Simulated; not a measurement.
**In2AsN (ordering on zincblende): the band gap by level of theory**

All numbers come from an electronic-structure code. No magnetic order and no zero-point or thermal motion; the cell was built from a prototype and may be hypothetical.

Structure: an ordered 8-atom cell of In2AsN on the zincblende lattice (P-4m2), at its r2SCAN minimum. The symmetry is P-4m2 (No. 115, tetragonal); a = 3.977 Å, c = 10.705 Å in the conventional setting, 21.16 Å³ an atom. Around N lie 4 In at 2.22–2.26 Å; around In lie 4 N at 2.22 Å; around In lie 2 N at 2.26 Å and 2 As at 2.59 Å; around As lie 4 In at 2.58–2.59 Å; around In lie 4 As at 2.58 Å.

```
N In As
1.0
     3.97652    0.00000    0.00000
     0.00000    3.97652    0.00000
     0.00000    0.00000   10.70465
N In As
2 4 2
Direct
  0.50000 0.00000 0.09172
  0.00000 0.50000 0.90828
  0.50000 0.50000 0.00000
  0.00000 0.00000 0.80808
  0.50000 0.50000 0.50000
  0.00000 0.00000 0.19192
  0.50000 0.00000 0.65347
  0.00000 0.50000 0.34653
```

Relaxed lattice by functional, symmetry kept:
```json
{"functional": "PBE", "k mesh": "6×6×2", "a (Å)": "4.008", "c (Å)": "10.912", "volume (Å³/atom)": "21.92"}
{"functional": "r2SCAN", "k mesh": "6×6×2", "a (Å)": "3.977", "c (Å)": "10.705", "volume (Å³/atom)": "21.16"}
```

On this one geometry the levels give:

| level | k mesh | gap (eV) | kind | edges | least direct gap (eV) |
| --- | --- | --- | --- | --- | --- |
| PBE | 6×6×4 | none (overlap 0.01) | – | – | – |
| PBE+SOC | 6×6×4 | 0.02 | indirect | Γ–Z (0.50) → Γ–Z (0.30) | 0.11 |
| r2SCAN | 6×6×4 | none (overlap 0.01) | – | – | – |

All runs use a smearing of 0.02 eV.
Wave cutoffs: 420 eV, 500 eV (r2SCAN).
Points off the special ones are mesh points or PBE's searched band edges, reused at the other levels.

r2SCAN gives no gap: the lowest nominally empty band dips 0.01 eV below the top of the last filled one (its bottom at Γ–Z (0.30 of the way from Γ), the top at Γ), so the cell is a metal or semimetal at this level. The PBE+SOC gap is indirect, 0.02 eV (Γ–Z (0.50 of the way from Γ) to Γ–Z (0.30 of the way from Γ)), below the direct gap of 0.11 eV at Γ–Z (0.30 of the way from Γ). (With 0.02 eV of smearing so small a gap leaves both edges partly filled, and it could close between the points sampled.)

The levels disagree on the kind of gap: indirect with PBE+SOC; no gap with PBE, r2SCAN.

Only the levels marked +SOC include spin-orbit coupling.

Small gaps with spin-orbit coupling can be splittings of inverted bands, not the fundamental gap; semilocal functionals often invert bands that the real crystal keeps in order.

Time and hardware: 5 timed runs behind this (inputs of 8 atoms) took 16 to 74 s of wall time each (median 35 s), on 4 threads of Arm Neoverse V2. Of these: r2SCAN single point, 16 s; PBE band structure, 19 s; r2SCAN relaxation, 35 s; PBE relaxation, 42 s. Launch command: `dft run input.yaml --threads 4 --pin off --max-ram 6451MiB --backend cpu --events-out ev --progress --plain --runs-dir out`. The times give a sense of scale, and aren't a controlled comparison. The hosts were shared, so the times are rough. The program was a development build.
